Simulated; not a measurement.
Ionic part of the dielectric constant of Pr2TeO2, mode by mode

Method: DFT PBE, scalar-relativistic, plane waves, PAW, and for the lanthanide a 4f-in-core norm-conserving potential. Settings: 660 eV plane-wave cutoff, Γ-centred 10×10×10 mesh, fixed occupations. No spin polarisation. Phonons by linear response, acoustic sum rule imposed.

Space group I4/mmm (No. 139), tetragonal, a = 4.105 Å, c = 13.111 Å. Pr is surrounded by 4 O at 2.37 Å, 4 Te at 3.58 Å, 4 Pr at 3.75 Å, 5 Pr at 4.10–4.18 Å and 1 Te at 4.46 Å; Te is surrounded by 8 Pr at 3.58 Å, 8 O at 3.87 Å and 4 Te at 4.10 Å; O has 4 Pr at 2.37 Å, 4 O at 2.90 Å and 4 Te at 3.87 Å.

The cell was found from a structure generator's guess, not taken from experiment. Spin–orbit coupling is left out, which matters for heavy elements.

The primitive cell has V = 110.45 Å³ and ε∞,xx = 7.464. Each polar mode adds Δε = (4.92064×10⁷/V)·S/ν² along x, with S its oscillator strength in e²/amu, ν in cm⁻¹ and V in Å³.

**Question.** From these modes, find each Δε and ε0,xx.
| ν (cm⁻¹) | S_xx (e²/amu) |
| --- | --- |
| 62.48 | 0.1198 |
| 330.18 | 1.433 |

**Answer.**
| ν (cm⁻¹) | Δε |
| --- | --- |
| 62.48 | 13.67 |
| 330.18 | 5.86 |

The sum is 19.53, so ε0,xx = 26.99; the run's tensor has 26.99.

**Question.** Where do the longitudinal modes lie for a wave vector along x?

**Answer.** At 88.19, 444.80 cm⁻¹. The Lyddane–Sachs–Teller product Π(ν_LO/ν_TO)² = 3.62 agrees with ε0/ε∞ = 3.62.

The lanthanide is trivalent by construction, without f bands, f moments or other valences.

Run time: the PBE phonon run behind this took 20 min of wall time on 3 threads of Intel Xeon Platinum 8375C (Ice Lake), with a peak memory of 6.7 GiB. Launch command: `dft run input.yaml --threads 3 --pin off --max-ram 8448MiB --backend cpu --events-out ev --progress --plain --runs-dir out`. The host was shared, and the program was a development build.
